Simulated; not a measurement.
# MgO with Cu replacing Mg — gradients and hyperfine constants around a point defect

Defect: Cu replacing Mg, neutral cell, 54 atoms; a supercell of MgO (rock salt type, Fm-3m) built from a diffraction structure from the COD, with the ions relaxed around the defect (PBE).

Space group I4/mmm (No. 139); a = 8.9456, c = 12.6510 Å.

| site | Wyckoff | site symmetry | x | y | z |
| --- | --- | --- | --- | --- | --- |
| Cu | 2a | 4/mmm | 0.0000 | 0.0000 | 0.0000 |
| Mg2 | 8i | m2m. | 0.3325 | 0.0000 | 0.0000 |
| Mg4 | 16m | ..m | 0.1649 | 0.8351 | 0.1677 |
| Mg5 | 16n | .m. | 0.5000 | 0.8335 | 0.1665 |
| Mg15 | 4e | 4mm | 0.0000 | 0.0000 | 0.3360 |
| Mg17 | 8h | m.2m | 0.8333 | 0.8333 | 0.5000 |
| O28 | 16n | .m. | 0.3330 | 0.0000 | 0.1667 |
| O30 | 4e | 4mm | 0.0000 | 0.0000 | 0.1765 |
| O32 | 16m | ..m | 0.8321 | 0.8321 | 0.3350 |
| O34 | 8h | m.2m | 0.6649 | 0.6649 | 0.5000 |
| O35 | 8j | m2m. | 0.0000 | 0.6663 | 0.5000 |
| O41 | 2b | 4/mmm | 0.0000 | 0.0000 | 0.5000 |

One atom of each set is listed; the run and its k-mesh use a cell of 54 atoms with edges of 8.95, 8.95, 8.95 Å.

All values are calculated (DFT, r2SCAN, plane waves and PAW, scalar-relativistic, collinear spin, 500 eV cutoff, Γ-centred 3×3×3 k-points, Fermi–Dirac smearing 0.01 eV), not measured. Start moments as typed (μB): 1 on each Cu, none on the rest.

C_Q = eQV_zz/h, which is 24.18 MHz for Q = 1 b and V_zz = 10²¹ V/m²; η = (V_xx − V_yy)/V_zz.

Moments used: Q(63Cu) = -220.0 mb; Q(17O) = -25.58 mb; Q(25Mg) = 199.4 mb.

A_iso = (2μ₀/3) g_e μB g_N μN ρ_s(0)/(2S h), the Fermi-contact part, from the all-electron spin density at the nucleus; none is given for heavy atoms that carry spin.

Question: List the sites by distance from the defect with their parameters.

Answer: The cell carries 1 unpaired electron (S = 1/2).

| site | atoms alike | distance (Å) | to the next image (Å) | V_zz (10²¹ V/m²) | η | C_Q (MHz) | m (μB) | A_iso (MHz) |
| --- | --- | --- | --- | --- | --- | --- | --- | --- |
| Cu | 1 | 0.00 | 8.95 | -24.7 | 0.00 | 131 | 0.68 | -211.8 (63Cu) |
| O34 | 4 | 2.09 | 7.61 | 4.14 | 0.02 | -2.56 | 0.08 | -32.5 (17O) |
| O30 | 2 | 2.23 | 7.53 | 0.29 | 0.00 | -0.182 | 0.00 | 4.5 (17O) |
| Mg2 | 4 | 2.97 | 5.97 | 0.079 | 0.58 | 0.382 | 0.00 | 0.6 (25Mg) |
| Mg4 | 8 | 2.98 | 5.97 | 0.29 | 0.65 | 1.39 | 0.00 | 0.2 (25Mg) |
| O28 | 8 | 3.65 | 6.33 | -0.17 | 0.27 | 0.107 | 0.00 | 0.3 (17O) |
| Mg17 | 4 | 4.22 | 6.67 | -0.50 | 0.99 | -2.43 | 0.00 | -1.5 (25Mg) |
| Mg15 | 2 | 4.25 | 6.66 | -1.03 | 0.00 | -4.97 | 0.00 | 0.3 (25Mg) |
| O32 | 8 | 4.69 | 4.74 | -0.20 | 0.35 | 0.122 | 0.00 | -0.3 (17O) |
| O35 | 4 | 4.71 | 4.71 | 0.31 | 0.42 | -0.190 | 0.00 | -0.8 (17O) |
| Mg5 | 8 | 5.16 | 5.16 | 0.049 | 0.71 | 0.236 | 0.00 | 0.0 (25Mg) |
| O41 | 1 | 6.33 | 6.33 | -0.19 | 0.00 | 0.119 | 0.00 | 0.0 (17O) |

In the pure host every site is cubic and has no gradient, so all of these come from the defect and its images; values under about 0.05 can also be noise of the relaxation.

The impurity has 6 O at 2.09–2.23 Å.

The defect repeats with the cell of 54 atoms, so it feels its images. O32, O35, Mg5 and O41 lie about as near to a second image as to the first, so V_zz and η there (zeros too) aren't those beside a lone defect. The program didn't check the stability of this electronic state in full, so a lower one may lie near. With a gap of 0.7 eV on this mesh, small gradients can still move by 0.1 × 10²¹ V/m² or more as the k-mesh gets denser. Where η is near 1 the sign of V_zz means little. Semilocal functionals spread defect spins too far and underestimate core polarisation. Measured constants also hold orbital terms, which on transition-metal ions can be as large as the contact part and opposite in sign.

The run behind this (54 atoms in its input) took 2.5 min (wall time) on 4 threads of Arm Neoverse V2, with a peak memory of 5.5 GiB. The command was `dft run input.yaml --threads 4 --pin off --max-ram 10240MiB --backend cpu --events-out ev --progress --plain --runs-dir out`. The machine was shared, and the program was a development build.
